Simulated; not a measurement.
**Two states of EuPt$_{2}$**

```
CELL_PARAMETERS angstrom
-0.10690 3.70775 3.82387
3.66469 -0.00432 3.72131
3.74276 3.68324 -0.08239
ATOMIC_POSITIONS crystal
Pt 0.62257 0.63710 0.62228
Pt 0.12453 0.63360 0.61675
Pt 0.64160 0.61996 0.12434
Pt 0.62661 0.13938 0.62262
Eu 0.01006 0.99879 0.99431
Eu 0.24980 0.22300 0.25396
```

Level: PBE, with U_eff = 5.87 eV on Eu f (all-electron-ortho-atomic projectors); 420 eV; 4×4×4 (shifted by 0, 0.5, 0 steps) mesh; fermi-dirac occupations (width 0.0203 eV); the program, fixed geometry.

State A: Eu5 up, Eu6 up (collinear spin). State B: Eu5 up, Eu6 down (collinear spin).

Problem. Which state is lower, and how do they differ?

Solution. State A is lower by 11.1 meV an atom at zero smearing.

| state | free energy (meV/atom) | largest moment in a small sphere (μB) | net moment (μB/cell) | gap on mesh (eV) | pressure (GPa) | largest force (eV/Å) |
| --- | --- | --- | --- | --- | --- | --- |
| A | 0.0 | 6.91 | 14.39 | metal | 23.2 | 1.38 |
| B | 10.8 | 6.85 | 0.07 | metal | 23.3 | 1.37 |

Origin: a strained cell with displaced atoms, so it need not be a known compound. Caveats: the k mesh is coarse if the cell is a metal; atoms or cell far from equilibrium.

Time and hardware: of two timed runs behind this (inputs of 6 atoms), the shorter needed 2.6 min of wall time and the longer 2.7 min, on one thread (processor not recorded). The program was a development build.
